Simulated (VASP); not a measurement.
SnTe2:

```
Sn Te
1.0
     3.13584   -3.13584    0.00000
     3.13584    3.13584    0.00000
     0.00000    0.00000    4.80772
Sn Te
1 2
Direct
  0.00000 0.00000 0.50000
  0.75000 0.25000 0.00000
  0.25000 0.75000 0.00000
```

The cell was built by a generator and needn't be a form met in nature.

- Program: VASP 6.6.1
- Task: relaxation of cell and atoms
- Functional: PBE
- Potentials or basis: VASP PAW PBE potentials, release 64 (Sn_d, Te)
- Cutoff: 600 eV
- k mesh: 4 × 4 × 4
- Occupations: gaussian, width 0.1 eV
- Spin: no spin polarisation

At the start: pressure 9.4 GPa; volume 31.52 Å³/atom.

How do energy, volume and symmetry change on relaxing?

Over 7 steps the energy falls by 259.3 meV/atom and the volume is 37.01 Å³/atom (+17.4 %); space group Cmmm (No. 65, to 0.05 Å).

Step by step:
```
step  energy change (eV)  largest force (eV/Å)  pressure (GPa)  volume (Å³)
   1              0.0000                1.1145            9.40        94.55
   2             -0.6092                0.2128           -2.44       121.82
   3             -0.6540                0.0132           -0.71       114.17
   4             -0.7712                0.0292           -0.64       113.28
   5             -0.7730                0.0376           -0.58       113.18
   6             -0.7731                0.0399           -0.57       113.15
   7             -0.7780                0.0240            0.05       111.03
```

Final structure:
```
CELL_PARAMETERS angstrom
3.04636 -3.39125 0.00000
3.04636 3.39125 0.00000
0.00000 0.00000 5.37357
ATOMIC_POSITIONS crystal
Sn 0.00000 0.00000 0.50000
Te 0.74315 0.25685 0.00000
Te 0.25685 0.74315 0.00000
```

Caveat: the volume moved by over 15 % at a fixed basis, so the end points are rough.

Cost: the PBE cell relaxation behind this (3 atoms in its input) needed 2 min (wall time) on one MPI rank of Intel Xeon Platinum 8259CL (Skylake/Cascade Lake). Launch command: `mpirun -np 1 vasp_std > vasp.out`. The host was shared with other jobs.
